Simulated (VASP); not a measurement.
# TePb (Fm-3m) in VASP: further runs

TePb is run at these levels: PBE, r2SCAN, HSE06; tasks: single point.

All numbers are computed with VASP 6.6.1; they aren't measurements. Logs are shortened: lines on timing, memory, paths and dates and some standing lists are left out, and cuts for length are marked.

**Measured values to compare with.**

A printed reference work, monograph reports, for a bulk crystal of TePb at 4.2 K: band gap 0.19 eV (direct).

How close the calculation comes is told below.

**1. The cell of the first run**

The structure is cubic, space group Fm-3m (No. 225). The conventional cell has a = 6.536 Å, b = 6.536 Å, c = 6.536 Å, α = 90.00°, β = 90.00°, γ = 90.00°. Te (site symmetry m-3m) has 6 Pb at 3.27 Å within 4.3 Å. Pb (site symmetry m-3m) has 6 Te at 3.27 Å within 4.3 Å.

**2. Single point, PBE**

The input, INCAR:

```
PREC     = Accurate       # precision mode
ENCUT    = 500            # plane-wave cutoff, eV
EDIFF    = 1E-6           # SCF threshold, eV
ISMEAR   = 0              # smearing method
SIGMA    = 0.01           # smearing width, eV
LREAL    = F              # projectors in reciprocal space
LASPH    = T              # aspherical terms in the spheres
NELM     = 120            # most SCF steps
ALGO     = Normal         # electronic algorithm
ISIF     = 2              # what is computed and relaxed
LWAVE    = F              # write WAVECAR
LCHARG   = F              # write CHGCAR
GGA      = PE             # functional
NBANDS   = 17             # bands
GGA_COMPAT= F
```

The input, KPOINTS:

```
regular mesh
0
Gamma
  6 6 6
```

The input, POSCAR:

```
TePb
1.0
    0.0000000000      3.2678555452      3.2678555452
    3.2678555452      0.0000000000      3.2678555452
    3.2678555452      3.2678555452      0.0000000000
Te Pb
1 1
Direct
    0.5000000000      0.5000000000      0.5000000000
    0.0000000000      0.0000000000      0.0000000000
```

Potentials or basis: VASP PAW PBE potentials, release 64 (Te, Pb_d).

The run is started by

```console
$ cat potpaw_PBE.64/Te/POTCAR potpaw_PBE.64/Pb_d/POTCAR > POTCAR
$ mpirun -np 1 vasp_std > vasp.out
```

OUTCAR:

```text
PREC = Accurate
   ENCUT = 500
   EDIFF = 1E-6
   ISMEAR = 0
   LREAL = F
   LASPH = T
   NELM = 120
   ISIF = 2
   GGA = PE

 ion  position               nearest neighbor table
   1  0.500  0.500  0.500-   2 3.27   2 3.27   2 3.27   2 3.27   2 3.27   2 3.27
   2  0.000  0.000  0.000-   1 3.27   1 3.27   1 3.27   1 3.27   1 3.27   1 3.27

  LATTYP: Found a face centered cubic cell.
 ALAT       =     6.5357110904

  Lattice vectors:

 A1 = (   0.0000000000,   3.2678555452,   3.2678555452)
 A2 = (   3.2678555452,   0.0000000000,   3.2678555452)
 A3 = (   3.2678555452,   3.2678555452,   0.0000000000)

Analysis of symmetry for initial positions (statically):
=====================================================================
 Subroutine PRICEL returns:
 Original cell was already a primitive cell.

 Routine SETGRP: Setting up the symmetry group for a
 face centered cubic supercell.

 Subroutine GETGRP returns: Found 48 space group operations
 (whereof 48 operations were pure point group operations)
 out of a pool of 48 trial point group operations.

The static configuration has the point symmetry O_h .

Analysis of symmetry for dynamics (positions and initial velocities):
=====================================================================
 Subroutine PRICEL returns:
 Original cell was already a primitive cell.

 Routine SETGRP: Setting up the symmetry group for a
 face centered cubic supercell.

 Subroutine GETGRP returns: Found 48 space group operations
 (whereof 48 operations were pure point group operations)
 out of a pool of 48 trial point group operations.

The dynamic configuration has the point symmetry O_h .

 Subroutine INISYM returns: Found 48 space group operations
 (whereof 48 operations are pure point group operations),
 and found     1 'primitive' translations

----------------------------------------------------------------------------------------

                                     Primitive cell

  volume of cell :      69.7941

  direct lattice vectors                    reciprocal lattice vectors
     0.000000000  3.267855545  3.267855545    -0.153005539  0.153005539  0.153005539
     3.267855545  0.000000000  3.267855545     0.153005539 -0.153005539  0.153005539
     3.267855545  3.267855545  0.000000000     0.153005539  0.153005539 -0.153005539

  length of vectors
     4.621445632  4.621445632  4.621445632     0.265013368  0.265013368  0.265013368

  position of ions in fractional coordinates (direct lattice)
     0.500000000  0.500000000  0.500000000
     0.000000000  0.000000000  0.000000000

  ion indices of the primitive-cell ions
   primitive index   ion index
                 1           1
                 2           2

----------------------------------------------------------------------------------------

 KPOINTS: regular mesh

Automatic generation of k-mesh.
 Grid dimensions read from file:
 generate k-points for:    6    6    6

 Generating k-lattice:

  Cartesian coordinates                     Fractional coordinates (reciprocal lattice)
    -0.025500923  0.025500923  0.025500923     0.166666667  0.000000000  0.000000000
     0.025500923 -0.025500923  0.025500923     0.000000000  0.166666667  0.000000000
     0.025500923  0.025500923 -0.025500923     0.000000000  0.000000000  0.166666667

  Length of vectors
     0.044168895  0.044168895  0.044168895

  Shift w.r.t. Gamma in fractional coordinates (k-lattice)
     0.000000000  0.000000000  0.000000000

 Subroutine IBZKPT returns following result:
 ===========================================

 Found     16 irreducible k-points:

 Following reciprocal coordinates:
            Coordinates               Weight
  0.000000  0.000000  0.000000      1.000000
  0.166667  0.000000  0.000000      8.000000
  0.333333  0.000000  0.000000      8.000000
  0.500000  0.000000  0.000000      4.000000
  0.166667  0.166667  0.000000      6.000000
  0.333333  0.166667  0.000000     24.000000
[... 8 lines left out ...]
 -0.333333  0.333333  0.166667     24.000000
 -0.333333  0.500000  0.166667     12.000000
   k-points           NKPTS =     16   k-points in BZ     NKDIM =     16   number of bands    NBANDS=     17
   number of dos      NEDOS =    301   number of ions     NIONS =      2
   total plane-waves  NPLWV =  46656
   dimension x,y,z NGX =    36 NGY =   36 NGZ =   36
   dimension x,y,z NGXF=    72 NGYF=   72 NGZF=   72
   ions per type =               1   1
   NGX,Y,Z   is equivalent  to a cutoff of  12.95, 12.95, 12.95 a.u.
   NGXF,Y,Z  is equivalent  to a cutoff of  25.90, 25.90, 25.90 a.u.
 SYSTEM =  unknown system
   PREC   = accura    normal or accurate (medium, high low for compatibility)
   ISTART =      0    job   : 0-new  1-cont  2-samecut
   ICHARG =      2    charge: 1-file 2-atom 10-const
   ISPIN  =      1    spin polarized calculation?
   LNONCOLLINEAR =      F non collinear calculations
   LSORBIT =      F    spin-orbit coupling
   LASPH  =      T    aspherical Exc in radial PAW
   ENCUT  =  500.0 eV  36.75 Ry    6.06 a.u.   8.43  8.43  8.43*2*pi/ulx,y,z
   NELM   =    120;   NELMIN=  2; NELMDL= -5     # of ELM steps
   EDIFF  = 0.1E-05   stopping-criterion for ELM
   LREAL  =      F    real-space projection
   EDIFFG = 0.1E-04   stopping-criterion for IOM
   NSW    =      0    number of steps for IOM
   IBRION =     -1    ionic relax: 0-MD 1-quasi-New 2-CG
   NFREE  =      0    steps in history (QN), initial steepest desc. (CG)
   ISIF   =      2    stress and relaxation
   ISYM   =      2    0-nonsym 1-usesym 2-fastsym
   POTIM  = 0.5000    time-step for ionic-motion
   TEBEG  =    0.0;   TEEND  =   0.0 temperature during run
   PSTRESS=    0.0 pullay stress
   NELECT =      20.0000    total number of electrons
   NUPDOWN=      -1.0000    fix difference up-down
   EMIN   =  10.00;   EMAX   =-10.00  energy-range for DOS
   EFERMI =   0.00;   METHOD = LEGACY
   ISMEAR =     0;   SIGMA  =   0.01  broadening in eV -4-tet -1-fermi 0-gaus
   EFERMI_NEDOS =   21; number of points for ismear=-14 and -15
   IALGO  =     38    algorithm
   IMIX   =      4    mixing-type and parameters
     AMIX     =   0.40;   BMIX     =  1.00
     AMIX_MAG =   1.60;   BMIX_MAG =  1.00
  volume/ion in A,a.u.               =      34.90       235.50
  Fermi-wavevector in a.u.,A,eV,Ry     =   1.079308  2.039596 15.849499  1.164905
  Thomas-Fermi vector in A             =   2.215269
   LORBIT       =      0    0 simple, 1 ext, 2 COOP (PROOUT), +10 PAW based schemes
   GGA     = PE    functional components
   LHFCALC =     F    Hartree Fock is set to
   AEXX    =    0.0000 exact exchange contribution
   IVDW    =     0    specifies the selected vdW correction
   LEPSILON=     F    determine dielectric tensor
   LRPA    =     F    only Hartree local field effects (RPA)
 non-spin polarized calculation
 Gauss-broadening in eV      SIGMA  =   0.01
  energy-cutoff  :      500.00
  volume of cell :       69.79
 maximum number of plane-waves:      1807
 NGX is ok and might be reduce to    36

 number of electron      20.0000002 magnetization

 Free energy of the ion-electron system (eV)
  ---------------------------------------------------
  ext. energy  EPLUGINS =         0.00000000
  ---------------------------------------------------
  free energy    TOTEN  =        -7.52187049 eV

  energy without entropy =       -7.52187049  energy(sigma->0) =       -7.52187049

 E-fermi :   5.2352     XC(G=0):  -9.1483

 val. band max:        5.1862774232   @ k =   0.5000   0.0000   0.0000
 cond. band min:       5.9901361513   @ k =   0.5000   0.0000   0.0000
 fundamental gap:      0.8038587281
 Fermi energy:         5.2352231911

 k-point     1 :       0.0000    0.0000    0.0000
  band No.  band energies     occupation
      1     -11.4783      2.00000
      2     -11.4783      2.00000
      3     -11.4716      2.00000
      4     -11.4716      2.00000
      5     -11.4716      2.00000
      6      -6.5501      2.00000
[... 9 lines left out ...]
     16      11.0657      0.00000
     17      12.6577      0.00000

 k-point     2 :       0.1667    0.0000    0.0000
  band No.  band energies     occupation
      1     -11.4811      2.00000
      2     -11.4811      2.00000
      3     -11.4710      2.00000
      4     -11.4682      2.00000
      5     -11.4682      2.00000
      6      -6.3252      2.00000
[... 9 lines left out ...]
     16      11.5589      0.00000
     17      14.1265      0.00000

 k-point     3 :       0.3333    0.0000    0.0000
  band No.  band energies     occupation
      1     -11.4876      2.00000
      2     -11.4876      2.00000
      3     -11.4698      2.00000
      4     -11.4604      2.00000
      5     -11.4604      2.00000
      6      -5.7152      2.00000
[... 9 lines left out ...]
     16      12.8874      0.00000
     17      16.0224      0.00000

 k-point     4 :       0.5000    0.0000    0.0000
  band No.  band energies     occupation
      1     -11.4910      2.00000
      2     -11.4910      2.00000
      3     -11.4693      2.00000
      4     -11.4564      2.00000
      5     -11.4564      2.00000
      6      -5.2031      2.00000
[... 9 lines left out ...]
     16      14.4439      0.00000
     17      14.4439      0.00000

 k-point     5 :       0.1667    0.1667    0.0000
  band No.  band energies     occupation
      1     -11.4878      2.00000
      2     -11.4759      2.00000
      3     -11.4737      2.00000
      4     -11.4663      2.00000
      5     -11.4663      2.00000
      6      -6.2518      2.00000
[... 9 lines left out ...]
     16      12.3544      0.00000
     17      13.1477      0.00000

 k-point     6 :       0.3333    0.1667    0.0000
  band No.  band energies     occupation
      1     -11.4969      2.00000
      2     -11.4786      2.00000
      3     -11.4730      2.00000
      4     -11.4614      2.00000
      5     -11.4590      2.00000
      6      -5.7749      2.00000
[... 9 lines left out ...]
     16      13.6602      0.00000
     17      14.7908      0.00000

 k-point     7 :       0.5000    0.1667    0.0000
  band No.  band energies     occupation
      1     -11.4996      2.00000
      2     -11.4849      2.00000
      3     -11.4684      2.00000
      4     -11.4593      2.00000
      5     -11.4550      2.00000
      6      -5.1659      2.00000
[... 9 lines left out ...]
     16      14.6121      0.00000
     17      15.0658      0.00000

 k-point     8 :      -0.3333    0.1667    0.0000
  band No.  band energies     occupation
      1     -11.4934      2.00000
      2     -11.4881      2.00000
      3     -11.4670      2.00000
      4     -11.4594      2.00000
      5     -11.4590      2.00000
      6      -5.3347      2.00000
[... 9 lines left out ...]
     16      13.9603      0.00000
     17      15.3712      0.00000
[... 43 lines left out ...]
      1     -11.5193      2.00000
      2     -11.4758      2.00000
      3     -11.4736      2.00000
      4     -11.4533      2.00000
      5     -11.4516      2.00000
      6      -5.0585      2.00000
[... 9 lines left out ...]
     16      15.2395      0.00000
     17      15.9641      0.00000

 k-point    12 :      -0.3333    0.3333    0.0000
  band No.  band energies     occupation
      1     -11.5088      2.00000
      2     -11.4813      2.00000
      3     -11.4675      2.00000
      4     -11.4588      2.00000
      5     -11.4545      2.00000
      6      -4.9393      2.00000
[... 9 lines left out ...]
     16      13.6023      0.00000
     17      15.4443      0.00000

 k-point    13 :       0.5000    0.5000    0.0000
  band No.  band energies     occupation
      1     -11.5298      2.00000
      2     -11.4800      2.00000
      3     -11.4686      2.00000
      4     -11.4491      2.00000
      5     -11.4491      2.00000
      6      -4.9879      2.00000
[... 9 lines left out ...]
     16      15.9100      0.00000
     17      16.1710      0.00000

 k-point    14 :       0.5000    0.3333    0.1667
  band No.  band energies     occupation
      1     -11.5058      2.00000
      2     -11.4797      2.00000
      3     -11.4714      2.00000
      4     -11.4581      2.00000
      5     -11.4553      2.00000
      6      -5.2840      2.00000
[... 9 lines left out ...]
     16      14.2584      0.00000
     17      14.6954      0.00000

 k-point    15 :      -0.3333    0.3333    0.1667
  band No.  band energies     occupation
      1     -11.5084      2.00000
      2     -11.4820      2.00000
      3     -11.4652      2.00000
      4     -11.4632      2.00000
      5     -11.4521      2.00000
      6      -4.9387      2.00000
[... 9 lines left out ...]
     16      15.4337      0.00000
     17      15.5908      0.00000

 k-point    16 :      -0.3333    0.5000    0.1667
  band No.  band energies     occupation
      1     -11.5191      2.00000
      2     -11.4760      2.00000
      3     -11.4726      2.00000
      4     -11.4572      2.00000
      5     -11.4491      2.00000
      6      -4.8817      2.00000
[... 9 lines left out ...]
     16      15.7779      0.00000
     17      16.5876      0.00000

------------------------ aborting loop because EDIFF is reached ----------------------------------------

  FORCE on cell =-STRESS in cart. coord.  units (eV):
  Direction    XX          YY          ZZ          XY          YZ          ZX
  --------------------------------------------------------------------------------------
  -------------------------------------------------------------------------------------
  Total        0.2451057      0.2451057      0.2451057     -0.0000000      0.0000000     -0.0000000
  in kB        5.6265917      5.6265917      5.6265917     -0.0000000      0.0000000     -0.0000000
  external PRESSURE =       5.6265917 kB  Pullay stress =       0.0000000 kB

 VOLUME and BASIS-vectors are now :
 -----------------------------------------------------------------------------
  energy-cutoff  :      500.00
  volume of cell :       69.79
      direct lattice vectors                 reciprocal lattice vectors
     0.000000000  3.267855545  3.267855545    -0.153005539  0.153005539  0.153005539
     3.267855545  0.000000000  3.267855545     0.153005539 -0.153005539  0.153005539
     3.267855545  3.267855545  0.000000000     0.153005539  0.153005539 -0.153005539

 POSITION                                       TOTAL-FORCE (eV/Angst)
 -----------------------------------------------------------------------------------
      3.26786      3.26786      3.26786         0.000000      0.000000      0.000000
      0.00000      0.00000      0.00000        -0.000000      0.000000     -0.000000
 -----------------------------------------------------------------------------------
    total drift:                               -0.000000      0.000000      0.000000

  FREE ENERGIE OF THE ION-ELECTRON SYSTEM (eV)
  ---------------------------------------------------
  free  energy   TOTEN  =        -7.5218704873 eV

  energy  without entropy=       -7.5218704873  energy(sigma->0) =       -7.52187049
```

It took 35 s on 1 thread of Intel Xeon 8259CL, shared host; peak memory 0.2 GiB.

What came out:

```yaml
Free_energy: -7.5219 eV
Pressure: 0.6 GPa
Band_gap_on_the_k_mesh: 0.80 eV
```

Levels at points of the mesh, in eV from the valence-band top:
```csv
k point,band 6,band 7,band 8,band 9,band 10,band 11,band 12,band 13,band 14,band 15
"(0.00, 0.00, 0.00)",-11.74,-5.67,-1.21,-1.21,-1.21,4.04,4.04,4.04,5.88,5.88
"(0.50, 0.00, 0.00)",-10.39,-8.41,-0.78,-0.78,0.00,0.80,1.36,1.36,8.36,9.17
"(0.50, 0.50, 0.00)",-10.17,-7.24,-4.23,-2.60,-2.60,3.44,5.36,5.36,6.52,10.03
```

Caveat: spin-orbit coupling is left out, which moves the levels of the heavy elements.

**3. Single point, PBE**

The input, INCAR:

```
SYSTEM = TePb
PREC     = Accurate       ! precision mode
ENCUT    = 500            ! plane-wave cutoff, eV
EDIFF    = 1E-6           ! SCF threshold, eV
ISMEAR   = 0              ! smearing method
SIGMA    = 0.01           ! smearing width, eV
LREAL    = .False.        ! projectors in reciprocal space
LASPH    = .True.         ! aspherical terms in the spheres
NELM     = 120            ! most SCF steps
ALGO     = Normal         ! electronic algorithm
ISIF     = 2              ! what is computed and relaxed
LWAVE    = .False.        ! write WAVECAR
LCHARG   = .False.        ! write CHGCAR
GGA      = PE             ! functional
NBANDS   = 17             ! bands
GGA_COMPAT= .False.
```

The input, KPOINTS:

```
regular mesh
0
Gamma
  6 6 6
  0 0 0
```

POSCAR is that of step 2.

Potentials or basis: VASP PAW PBE potentials, release 64 (Te, Pb_d).

The run is started by

```console
$ cat potpaw_PBE.64/Te/POTCAR potpaw_PBE.64/Pb_d/POTCAR > POTCAR
$ mpirun -np 1 vasp_std > vasp.out
```

Wall time 32 s (1 thread of Intel Xeon 8259CL, shared host); peak memory 0.2 GiB.

Results (log left out):

```yaml
Free_energy: -7.5219 eV
Pressure: 0.6 GPa
Band_gap_on_the_k_mesh: 0.80 eV
```

Levels at points of the mesh, in eV from the valence-band top:
| k point | band 8 | band 9 | band 10 | band 11 | band 12 | band 13 |
| --- | --- | --- | --- | --- | --- | --- |
| (0.00, 0.00, 0.00) | -1.21 | -1.21 | -1.21 | 4.04 | 4.04 | 4.04 |
| (0.50, 0.00, 0.00) | -0.78 | -0.78 | 0.00 | 0.80 | 1.36 | 1.36 |
| (0.50, 0.50, 0.00) | -4.23 | -2.60 | -2.60 | 3.44 | 5.36 | 5.36 |

Caveat: spin-orbit coupling is left out, which moves the levels of the heavy elements.

**4. Single point, r2SCAN**

POSCAR is that of step 3.

The input, INCAR.step1:

```
ALGO = Normal
EDIFF = 1E-5
ENCUT = 550
GGA = PE
GGA_COMPAT = False
ISMEAR = 0
LASPH = True
LCHARG = False
LREAL = False
LWAVE = True
NBANDS = 17
NELM = 120
PREC = Accurate
SIGMA = 0.01
```

The input, INCAR.step2:

```
ALGO = Normal
EDIFF = 1E-6
ENCUT = 550
GGA_COMPAT = False
ISIF = 2
ISMEAR = 0
ISTART = 1
LASPH = True
LCHARG = True
LELF = True
LMIXTAU = True
LREAL = False
LVHAR = True
LWAVE = False
METAGGA = R2SCAN
NBANDS = 17
NELM = 120
PREC = Accurate
SIGMA = 0.01
```

The input, KPOINTS:

```
k-points
0
Gamma
  6 6 6
```

The run is started by

```console
$ cat potpaw_PBE.64/Te/POTCAR potpaw_PBE.64/Pb_d/POTCAR > POTCAR
$ cp INCAR.step1 INCAR
$ mpirun -np 1 vasp_std > vasp.out
$ cp INCAR.step2 INCAR
$ mpirun -np 1 vasp_std > vasp.out
```

Wall time 2.5 min (1 thread of Intel Xeon 8259CL, shared host); peak memory 0.22 GiB.

Results (log left out):

```
Free energy            : -82.7065 eV
Pressure               : 0.0 GPa
Band gap on the k mesh : 1.09 eV
```

Levels at points of the mesh, in eV from the valence-band top:
| k point | band 6 | band 7 | band 8 | band 9 | band 10 | band 11 | band 12 | band 13 | band 14 | band 15 |
| --- | --- | --- | --- | --- | --- | --- | --- | --- | --- | --- |
| (0.00, 0.00, 0.00) | -12.22 | -5.72 | -1.35 | -1.35 | -1.35 | 4.32 | 4.32 | 4.32 | 6.27 | 6.27 |
| (0.50, 0.00, 0.00) | -10.80 | -8.71 | -0.90 | -0.90 | 0.00 | 1.09 | 1.51 | 1.51 | 8.91 | 9.61 |
| (0.50, 0.50, 0.00) | -10.56 | -7.44 | -4.41 | -2.76 | -2.76 | 3.74 | 5.71 | 5.71 | 6.97 | 10.46 |

Caveat: the PAW data sets were made with another functional, which shifts forces and pressure a little; spin-orbit coupling is left out, which moves the levels of the heavy elements.

(Continued in part 2 of 2.)
